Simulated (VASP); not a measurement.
Input of a VASP 6.6.1 run:

The input INCAR:

```
ALGO = Fast ; EDIFF = 1E-6
ENCUT = 520 ; GGA = PE
ISIF = 2 ; ISMEAR = 0
LASPH = True ; LCHARG = False
LREAL = False ; LWAVE = False
NBANDS = 22 ; NELM = 60
PREC = Accurate ; SIGMA = 0.05
```

Contents of KPOINTS:

```
k-points
0
Gamma
  8 8 8
```

POSCAR

```
YbSe
1.0
    0.0000000000      2.9334997610      2.9334997610
    2.9334997610      0.0000000000      2.9334997610
    2.9334997610      2.9334997610      0.0000000000
Yb Se
1 1
Direct
    0.5000000000      0.5000000000      0.5000000000
    0.0000000000      0.0000000000      0.0000000000
```

Potentials or basis: VASP PAW PBE potentials, release 64 (Yb, Se).

Run with:

```sh
$ cat potpaw_PBE.64/Yb/POTCAR potpaw_PBE.64/Se/POTCAR > POTCAR
$ mpirun -np 1 vasp_std > vasp.out
```

Q: What does it give for the band gap on the k mesh?

A: None (metal or under the smearing width).

Q: Predict the pressure.

A: -0.5 GPa.

Caveat: without U or exact exchange the f levels are misplaced, which can close gaps and shift moments and volumes. Spin polarisation is off, so any magnetic state and its effect on volume and gap are missing.

Cost: the PBE single point behind this (2 atoms in its input) needed 77 s of wall time on one MPI rank of Intel Xeon Platinum 8375C (Ice Lake). The host was shared with other jobs, which can slow a run.
